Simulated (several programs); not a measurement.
**AlInAs₂ (ordering on zincblende) from semi-empirical methods to plane-wave DFT**

An ordered 4-atom cell of AlInAs₂ on the zincblende lattice (P-4m2), relaxed with r2SCAN in the unnamed code, was computed with several methods. Space group P-4m2 (No. 115), tetragonal; a = 4.161 Å, c = 5.889 Å in the conventional setting, 25.49 Å³ an atom. Around Al lie 4 As at 2.48 Å; around As lie 2 Al at 2.48 Å and 2 In at 2.62 Å; around In lie 4 As at 2.62 Å. Simulation only: spin-unpolarised, and no claim that this is the phase found in nature.

Space group P-4m2 (No. 115). a = 4.161 Å, b = 4.161 Å, c = 5.889 Å, α = 90.00°, β = 90.00°, γ = 90.00°
```tsv
atom	site	symmetry	x	y	z
Al	1a	-4m2	0.0000	0.0000	0.0000
As	2g	2mm.	0.0000	0.5000	0.2285
In	1c	-4m2	0.5000	0.5000	0.5000
```

Gaps and times are for a single point on this cell; volume and bulk modulus come from each method's own relaxation or energy curve at fixed shape, which is too stiff where a cell has free coordinates or axes. Times are rough, from shared hosts (Arm Neoverse V1). A double dagger marks a value from a curve with shape and coordinates held. PM6 (MOPAC), PM7 (MOPAC), GFN2-xTB (tblite) treat a cluster of cells at its zone centre, which samples few k points: where these miss a band edge, the gap comes out too large for that reason alone. Gaps from k meshes are read at a limited set of points (mesh, symmetry points, PBE's band edges), so each method's own least gap may be somewhat smaller. xTB and the PM methods were fitted mostly to molecules, and can miss a solid's gap by electronvolts. Minimal bases can be far off for gaps. GLLB-SC's gap includes the derivative discontinuity. G0W0 is at finite bands, cutoff and mesh. d marks a direct gap, i an indirect one (no mark: not told apart), a dash a value that wasn't computed or didn't pass its checks.

| method | kind | gap (eV) | own volume (Å³/atom) | bulk modulus (GPa) | atoms computed | processor time |
| --- | --- | --- | --- | --- | --- | --- |
| light PBE (260 eV and a coarse mesh) | light plane-wave | 0.60 d | – | – | 4 | 1.5 s |
| GFN2-xTB (tblite) | tight binding | 0.65 | 27.45‡ | 44‡ | cluster | – |
| PM6 (MOPAC) | semi-empirical | 3.75 | – | – | cluster | – |
| PM7 (MOPAC) | semi-empirical | 5.46 | 24.62‡ | 109‡ | cluster | – |
| PBE/SZV (CP2K) | small basis | 0.90 d | 27.48‡ | 58‡ | 4 | – |
| PBE/single zeta (GPAW) | small basis | 0.54 d | – | – | 4 | – |
| PBE | semilocal | 0.68 d | 26.28 | 58‡ | 4 | – |
| PBE/DZVP (CP2K) | small basis | 0.69 d | 26.58‡ | 57‡ | 4 | – |
| GLLB-SC (GPAW) | model potential | 1.48 | – | – | 4 | – |
| r2SCAN | semilocal | 1.20 d | 25.49 | 67‡ | 4 | – |
| PBE+SOC | semilocal | 0.58 d | – | – | 4 | – |
| PBE0 | hybrid | 2.10 d | – | – | 4 | – |
| HSE06 | hybrid | 1.49 d | – | – | 4 | – |
| G0W0@r2SCAN (140 eV screening cutoff) | many-body | 1.59 | – | – | 4 | – |
| G0W0@HSE06 (140 eV screening cutoff) | many-body | 1.75 | – | – | 4 | – |
| G0W0@PBE (210 eV screening cutoff) | many-body | 1.28 | – | – | 4 | – |

Against HSE06 (1.49 eV) and with closed or daggered gaps left aside, the nearest gap at the points sampled is that of GLLB-SC (GPAW) (-0.01 eV) and the farthest that of PM7 (MOPAC) (+3.97 eV). HSE06 is only a yardstick of convenience, and nearness to it can be luck.

Volumes against r2SCAN's: PBE +3.1 %.

Runs without a result: GFN1-xTB (tblite) (single point).

Only the rows marked +SOC include spin-orbit coupling.
